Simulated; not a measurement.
Input

```yaml
crystal:
  lattice:
    - [3.5946973295, 0.0, 0.0]
    - [-1.7973486648, 3.1130992063, 0.0]
    - [0.0, 0.0, 11.5318941902]
  atoms:
    - { symbol: "Y", position: [1.0, 0.0, 1.0] }
    - { symbol: "Y", position: [1.0, 1.0, 0.5] }
    - { symbol: "Y", position: [0.3333333333, 0.6666666667, 0.25] }
    - { symbol: "Y", position: [0.6666666667, 0.3333333333, 0.75] }
hamiltonian:
  xc: revpbe
  pseudopotentials:
    kind: paw
    paw:
      "Y": "pseudopotentials/Y.paw"
basis:
  ecutwfc: 420
  fft_grid_basis: typed
kpoints:
  mp_grid: { grid: [11, 11, 3], shift: [0, 0, 0] }
magnetization:
  spin_polarized: false
scf:
  occupations: { method: fermi_dirac, width: 0.1 }
  lower_state_search: "off"
output:
  stress: true
```

Output

```
Engine: dft, aarch64-unknown-linux-gnu
Pseudopotentials: kind: paw
Pseudopotential: Y, paw, valence charge 11, recommended cutoff 420 eV (normal) 
Functional definition: revPBE
  parameter kappa = 1.245
  parameter beta = 0.06672455060314922
  exchange = pbe_x(kappa = kappa, mu = beta*pi^2/3)
  correlation = pbe_c(beta = beta)
Crystal: 4 atoms, lattice volume = 129.049 Å³
Basis set: ecut = 420 eV, 2475 PW (Γ)
Bands: 27, of which v1, the nominal top of the filled ones, is band 22 counted from 1 (21 counted from 0)
Symmetry: 24 space group operations
Space group: P63/mmc (ITA 194), of the structure as read, at distance tolerance 5.1e-5 Å
k-points: 32 of 363
Non-local potential: Y, projectors of the file, l = 0: 3, l = 1: 2, l = 2: 2, l = 3: 1
PAW form: soft (Blöchl's): semilocal exchange-correlation on the pseudo side does not see the compensation charge
PAW frozen core: Y, regenerated for the run's functional, and the local potential with it (the file was generated under x = pbe(κ = 0.804, μ = 0.2195149727645171), c = pbe(β = 0.06672455060314922))
PAW one-centre angular grid: Y, 590 points (default); XC on 64 Gauss nodes
Initial density: superposition of atomic densities (neutral atoms: chi_scale 0, normalization atom), corrected by the library's trained network
Initial wavefunctions: pseudopotential atomic-orbital guess
Functional: x = revpbe(κ = 1.245, μ = 0.2195149727645171), c = pbe(β = 0.06672455060314922)
SCF iter   1: F=—  HF=-15414.071937 eV  |F-HF|=—  |Δ(HF+E_count)|=         —  Δρ=1.92e-3  dr2=2.69e-3  ethr=1.77e-3  ⟨swp⟩=5.0  Hψ=3468  notcnv=0
SCF iter   2: F=—  HF=-15414.072026 eV  |F-HF|=—  |Δ(HF+E_count)|=   8.86e-5  Δρ=1.14e-3  dr2=7.95e-4  ethr=6.12e-6  ⟨swp⟩=2.1  Hψ=1793  notcnv=0
SCF iter   3: F=—  HF=-15414.073128 eV  |F-HF|=—  |Δ(HF+E_count)|=   1.10e-3  Δρ=1.90e-4  dr2=3.62e-5  ethr=1.81e-6  ⟨swp⟩=3.0  Hψ=1823  notcnv=0
SCF iter   4: F=—  HF=-15414.073155 eV  |F-HF|=—  |Δ(HF+E_count)|=   2.74e-5  Δρ=4.05e-5  dr2=1.94e-6  ethr=8.22e-8  ⟨swp⟩=2.8  Hψ=1422  notcnv=0
iter 5 did not close the SCF: its close was put off for the readings that it lacked (scf_convergence_deferred on its scf_iter line)
SCF iter   5: F=-15414.073156 eV  HF=-15414.073156 eV  |F-HF|=2.12e-8  |Δ(HF+E_count)|=   5.27e-7  Δρ=7.29e-6  dr2=8.77e-8  ethr=4.41e-9  ⟨swp⟩=2.0  Hψ=1000  notcnv=0
SCF iter   6: F=-15414.073156 eV  HF=-15414.073156 eV  |F-HF|=2.60e-10  |Δ(HF+E_count)|=   1.96e-8  Δρ=1.67e-6  dr2=3.98e-9  ethr=1.99e-10  ⟨swp⟩=2.4  Hψ=2724  notcnv=0
SCF 1 converged in 6 iterations: F = -15414.073156 eV  dr2 = 3.98e-9
SCF converged after 6 iterations
Free energy (F): -15414.073156 eV
Harris-Foulkes:  -15414.073156 eV  (|F-HF|=2.60e-10)
Internal energy: -15413.857994 eV  (E = F + TS)
E sigma→0 (E₀):  -15413.965575 eV
Entropy (-TS):   -0.215161 eV (-53.790 meV/atom)
Fermi energy:    9.639212 eV
--- Per-component energies (eV) ---
  E_band       = -474.108480
  E_kinetic    = 1219.652242
  E_local      = -2428.480405  (includes V_loc(G=0)·N_el)
  E_nonlocal   = 198.335436
  E_hartree    = 770.997447
  E_xc         = -693.372791
  E_vxc        = -794.751848  (∫ρ·V_xc dr)
  E_paw        = -11319.387467  (= ΣΔE_a)
  E_vpaw       = -210.858709  (= ΣTr[D̂ρ^β])
  E_aug_tail   = 0.000015  (compensation charges beyond the density's cutoff)
  E_ewald      = -3161.395596
  E_core_change = -0.206874  (= ΣΔE_core)
  E_smearing   = -0.215161  (= −TS)
  E_closure    = 0.000000  (closes the sum)
  Σ components = -15414.073156   (vs F -15414.073156, Δ=0.00e0)
--- Stress (GPa, compression-positive) ---
        1.559155       0.000000       0.000000
        0.000000       1.559155       0.000000
        0.000000       0.000000       1.616916
  P = ⅓ Tr σ = 1.5784 GPa (15.784 kbar)
```

Run time: the revPBE equation of state behind this (4 atoms in its input) took 3.4 s of wall time on 2 threads of Arm Neoverse V1. The host was shared, and the program was a development build.
